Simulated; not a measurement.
Relaxed sheet of SnSe$_{2}$ (a trial structure of the 1H type):

```yaml
crystal:
  lattice:
    - [3.75304, 0.00000, 0.00000]
    - [-1.87652, 3.25023, 0.00000]
    - [0.00000, 0.00000, 32.00000]
  periodic: [true, true, false]
  atoms:
    - { symbol: Sn, position: [0.00000, 0.00000, 0.50000] }
    - { symbol: Se, position: [0.33333, 0.66667, 0.55387] }
    - { symbol: Se, position: [0.33333, 0.66667, 0.44613] }
```

Computed with DFT PBE+D3(BJ), scalar-relativistic, plane waves, PAW. Cutoff 420 eV; k points 12×12×1 on the computed 3-atom cell (Γ-centred); Gaussian smearing, width 0.10 eV; no spin polarisation. The sheet is isolated along c (Coulomb cut-off).

Atoms relax at each strain; stress is positive in compression. Unstrained: gap none (metal or semimetal), thickness 3.448 Å.

Task: How does it respond to strain along x (y held) of -2, +2, +5 %?

Result:
| strain (%) | ΔE (meV/cell) | σxx (N/m) | σyy (N/m) | gap | thickness (Å) |
| --- | --- | --- | --- | --- | --- |
| -2 | 11.8 | 1.54 | 0.49 | none (metal or semimetal) | 3.459 |
| +2 | 10.2 | -1.37 | -0.41 | none (metal or semimetal) | 3.439 |
| +5 | 62.4 | -3.14 | -1.02 | none (metal or semimetal) | 3.431 |

Wall-clock times with 3 atoms in the input, where recorded: PBE+D3(BJ) relaxation (3 runs), 2.2 to 3 min each on one thread of AMD EPYC 7R13 (Zen 3); PBE+D3(BJ) cell relaxation, 4.8 min on one thread of Intel Xeon at 2.5 GHz (Skylake/Cascade Lake). Each time covers all that its run computed. The hosts were shared with other jobs. The program was a development build.
